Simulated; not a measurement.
## What relativity does to ZrIr$_{3}$

```
CELL_PARAMETERS angstrom
3.97653 0.00000 0.00000
0.00000 3.97653 0.00000
0.00000 0.00000 3.97653
ATOMIC_POSITIONS crystal
Zr 0.00000 0.00000 0.00000
Ir 0.00000 0.50000 0.50000
Ir 0.50000 0.00000 0.50000
Ir 0.50000 0.50000 0.00000
```

The cell comes from a relaxation on PAW files under the same functional, begun from a database entry that needn't be the ground state.

All-electron LAPW under PBE, with a Γ-centred 9×9×9 k mesh, Fermi–Dirac smearing of 0.05 eV, no spin polarisation. The basis error target is 0.5 meV/atom. The same cell is solved at each level of relativity (Schrödinger's equation, the scalar-relativistic one, Dirac's), and each level may then relax the cell.

The elements are taken as Ir fcc, Zr hcp, each relaxed on PAW files under the same functional and computed by the same method as the compound; zero-point and thermal terms are left out. Formation energies keep the scalar-relativistic cells of compound and elements, so at the other levels neither side is at rest.

| level | P at the cell (GPa) | gap (eV) | ΔE(formation) at the fixed cells (eV/atom) | relaxed V (Å³/atom) |
| --- | --- | --- | --- | --- |
| scalar-relativistic | -0.01 | 0.00 | -0.736 | 15.72 |
| non-relativistic | ? | 0.00 | -0.776 | ? |
| with spin–orbit coupling | 0.21 | 0.00 | -0.727 | – |

Q: What belongs in the row "non-relativistic", column "P at the cell (GPa)"?

A: 22.6.

Q: What belongs in the row "non-relativistic", column "relaxed V (Å³/atom)"?

A: 17.22.

Q: Does scalar relativity shrink or swell this crystal?

A: It shrinks it by 8.7 % in volume against the non-relativistic cell.

Q: How do the Löwdin populations move when relativity is switched off?

A: Zr 5s 0.87 → 0.77, Zr 4d 3.20 → 3.17, Ir 6s 0.94 → 0.79, Ir 5d 7.90 → 8.17 electrons an atom. The projections hold only the shells that the free atoms fill, so charge of other character is partly counted to these shells and partly left out.

Cost: 5 timed runs behind this (inputs of 4 atoms) took 70 s to 13 min of wall time each (median 94 s), on 2 threads of Arm Neoverse V1. Launch command: `dft run input.yaml --threads 2 --pin off --max-ram 6144MiB --backend cpu --events-out ev --progress --plain --runs-dir out`. The hosts were shared, and the program was a development build.
